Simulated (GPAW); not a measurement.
**MoP in GPAW: convergence with convergence criteria**

Crystal: MoP.

```
Mo P
1.0
     0.00000    2.65266    2.65266
     2.65266    0.00000    2.65266
     2.65266    2.65266    0.00000
Mo P
1 1
Cartesian
  2.6527 2.6527 2.6527
  0.0000 0.0000 0.0000
```

The cell was built by a generator and needn't be a form met in nature.

| Item | Value |
| --- | --- |
| Program | GPAW 26.7.0 |
| Task | convergence study |
| Functional | LDA |
| Potentials or basis | the program's PAW data sets (release 1.2.1) made for this functional |
| Cutoff | 600 eV |
| Basis | pw |
| k mesh | 9 × 9 × 9 |
| Occupations | fermi-dirac, width 0.05 eV |
| Spin | no spin polarisation |

These are the settings of the first run; the series varies convergence criteria, with any setting tied to it.

Hardware: 1 thread of Arm Neoverse V2, with other jobs on the host.

```
                        convergence criteria  energy less the tightest run, at zero smearing (meV/atom)  SCF cycles  CPU time (s)  peak memory (GiB)
density=0.001 energy=0.01 eigenstates=0.0001                                                       0.00           7            15               0.16
                                     default                                                       0.00           8            18               0.16
                  density=1e-05 energy=1e-05                                                       0.00          10            19               0.16
                 density=1e-05 forces=0.0001                                                       0.00          11            21               0.16
density=1e-06 energy=1e-06 eigenstates=1e-10                                                       0.00          11            22               0.16
```

Against the tightest run, the energy stays within 1 meV/atom from density=0.001 energy=0.01 eigenstates=0.0001 on. The tightest run that finished is the yardstick and may itself not be fully converged.
